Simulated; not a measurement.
**Equation of state of chromium, diamond**

Level of theory: DFT, RPBE, plane waves (420 eV) with PAW, scalar-relativistic. (PAW data from PBE, frozen cores regenerated.)

The cell is scaled uniformly from the relaxed one, with fractional coordinates and shape fixed. Energies are extrapolated to zero smearing, pressures are those at the given smearing. Magnetic state: antiferromagnetic.

```csv
V (Å³/atom),E − E₀ (meV/atom),P (GPa),sphere moment (μB)
19.438,29.6,4.09,2.65
20.322,11.9,2.38,2.78
21.206,2.6,1.04,2.90
22.089,0.0,-0.03,3.00
22.973,2.7,-0.89,3.10
23.856,9.7,-1.57,3.19
24.740,20.0,-2.12,3.27
```

Question: Fit a third-order Birch-Murnaghan equation.

Answer: V₀ = 22.04 Å³/atom, B₀ = 24 GPa, B₀′ = 4.7.

Run times: 7 timed runs behind this (RPBE equation of state; inputs of 2 atoms) needed 5.4 to 11 s of wall time each (median 6.1 s), on 2 threads of Arm Neoverse V2. The hosts were shared, and the program was a development build.
